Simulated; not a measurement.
Method: DFT PBE, scalar-relativistic, plane waves, PAW. All cells share a 420 eV cutoff and Γ-centred k meshes spaced at most about 0.3 Å⁻¹ (about 0.25 or finer for metals, 2π included). No spin polarisation.

The zero of energy is the elements' standard structures at the same level; no fitted shifts are applied. The references include black phosphorus.

Temperature and zero-point effects are left out. Only the structures computed here compete, so a lower one can exist. The reference form of P is held partly by dispersion forces, which this level lacks.

A search for ScAl₃P₂ gave 6 distinct relaxed structures. Coordination counts P atoms around Al and Sc (those within 1.25 times the shortest such distance or 1.15 times the sum of covalent radii, 1.27 where that leaves under three; a plus sign parts nearer from farther groups; the shortest distance is added where it exceeds 1.18 times the sum of covalent radii; a slash parts the counts of unlike sites). Cells relaxed within their symmetry can be saddle points.

Question: Which structure of ScAl₃P₂ came out lowest?

Answer: The one with space group P-4m2 (No. 115), reached from: Mn3CoAs2 type (P-4m2). It has a = 3.867 Å, c = 6.656 Å, 16.6 Å³/atom, no gap on the mesh. Sc is surrounded by 4 Al at 2.73 Å, 4 P at 2.81 Å and 4 Al at 2.93 Å; around Al on a site of symmetry -4m2 lie 4 Sc at 2.73 Å, 4 P at 2.81 Å and 4 Al at 2.93 Å; Al on a site of symmetry 2mm has 1 P at 2.41 Å, 4 P at 2.74 Å, 2 Al at 2.93 Å and 2 Sc at 2.93 Å; P has 1 Al at 2.41 Å, 6 Al at 2.74–2.81 Å and 2 Sc at 2.81 Å. Its energy over the elements is −0.42 eV/atom. Whether it is stable depends on the other phases of the system, which aren't compared here. An observed structure of this formula, if there is one, may be missing.

```
Sc Al P
1.0
     3.86655    0.00000    0.00000
     0.00000    3.86655    0.00000
     0.00000    0.00000    6.65571
Sc Al P
1 3 2
Direct
  0.50000 0.50000 0.00000
  0.00000 0.00000 0.00000
  0.50000 0.00000 0.66844
  0.00000 0.50000 0.33156
  0.50000 0.00000 0.30694
  0.00000 0.50000 0.69306
```

Question: How much higher is the Fmm2 structure with 17.8 Å³/atom and coordination Sc 4, Al 2+2/4 from 2.7 Å (reached from: a relaxed cell, shaken at random and relaxed again)?

Answer: 19 meV/atom. It has no gap on its mesh.

Question: How much higher is the P6/mmm structure with 17.0 Å³/atom and coordination Sc 6, Al 4 (reached from: NdSi2Rh3 type (P6/mmm))?

Answer: 228 meV/atom. It has no gap on its mesh.

Some structure types and database cells were kept out of the candidates from the start, so a known form may be missing.
